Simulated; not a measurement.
Pb: pressure and energy change per atom against volume scale

Results calculated with an electronic-structure code, not measured. Plane-wave DFT, scalar-relativistic PAW made under PBE with cores redone for the functional, no dispersion; the given relaxed cell is scaled uniformly, energy at zero smearing counts from the unscaled cell, pressure at the given Fermi-Dirac smearing is positive in compression.

The cell before it is scaled or strained (space group P6_3/mmc, No. 194):
```
cell vectors (Å)
   3.6026     0.0000     0.0000
  -1.8013     3.1199     0.0000
   0.0000     0.0000     5.9059
atoms (fractions of the cell vectors)
Pb  0.33333  0.66667  0.25000
Pb  0.66667  0.33333  0.75000
```

Settings of every row: spin polarised no; functional RPBE; wave cutoff 420 eV; smearing width 0.1 eV; k mesh 11x11x6.

Atom starting moment: 0 on all atoms.

Limits: no spin-orbit coupling, which can matter with elements this heavy; the cell comes from a prototype or a list of computed structures and needn't be the stable phase.

| row | volume scale | V (Å³/atom) | pressure (GPa) | energy change per atom (meV) |
| --- | --- | --- | --- | --- |
| 1 | 0.88 | 29.208 | 5.77 | 58.26 |
| 2 | 0.92 | 30.535 | 3.29 | 21.8 |
| 3 | 0.96 | 31.863 | ? | ? |
| 4 | 1.04 | 34.518 | -1.39 | 7.65 |
| 5 | 1.08 | 35.846 | -2.33 | 24.12 |
| 6 | 1.12 | 37.173 | -3.06 | 47.41 |

Question: what pressure and energy change per atom should row 3 give?

Worked fit of pressure. Take u = (V_r/V)^(2/3) − 1 with V_r = 34.518 Å³ an atom, which is twice the finite (Eulerian) strain; such expansions in the strain, on which the Birch-Murnaghan equation of state is built, carry the rest volume and the bulk modulus. The shown rows have u = 0.1178, 0.08517, 0, -0.02485, -0.0482. Least squares give pressure = −1.406 + 41.753 × u + 161.34 × u² GPa; a straight line predicts inner rows, each left out in turn, worse (root mean square 0.46 against 0.043 GPa). The rows lie off it by 0.02, -0.03, 0.02, 0.01, -0.02. The pressure vanishes at u = 0.0302, or V = 33.01 Å³ an atom, and there the bulk modulus at fixed shape and fractions is B = −V dP/dV = (2/3)(1 + u) dP/du = 35.4 GPa. Letting shape and atoms relax would as a rule lower it, by much in layered, chain or molecular crystals. The withheld row has u = 0.05481, so the fit gives −1.406 + 41.753 × (0.05481) + 161.34 × (0.05481)² = 1.37 GPa.

The calculation gave 1.34 GPa. The fit lies 0.03 GPa (2.2 % of the value, 0.34 % of the column's range) above it; its largest miss of a shown row is 0.03 GPa.

Worked fit of energy change per atom. Take u = (V_r/V)^(2/3) − 1 with V_r = 34.518 Å³ an atom, which is twice the finite (Eulerian) strain; such expansions in the strain, on which the Birch-Murnaghan equation of state is built, carry the rest volume and the bulk modulus. The shown rows have u = 0.1178, 0.08517, 0, -0.02485, -0.0482. Least squares give energy change per atom = 7.288 − 472.421 × u + 7651.21 × u² meV; a straight line predicts inner rows, each left out in turn, worse (root mean square 22 against 1 meV). The rows lie off it by 0.45, -0.75, 0.36, 0.37, -0.42 (root mean square 0.49 meV). The withheld row has u = 0.05481, so the fit gives 7.288 − 472.421 × (0.05481) + 7651.21 × (0.05481)² = 4.38 meV.

The calculation gave 3.68 meV. The fit lies 0.70 meV (19 % of the value, 1.3 % of the column's range) above it; its largest miss of a shown row is 0.75 meV.

Timing: 7 timed runs behind this (RPBE equation of state; inputs of 2 atoms) needed 2.4 to 2.9 s of wall time each (median 2.5 s), on 2 threads of Intel Xeon Platinum 8259CL (Skylake/Cascade Lake). The hosts were shared, so the times are rough. The program was a development build.
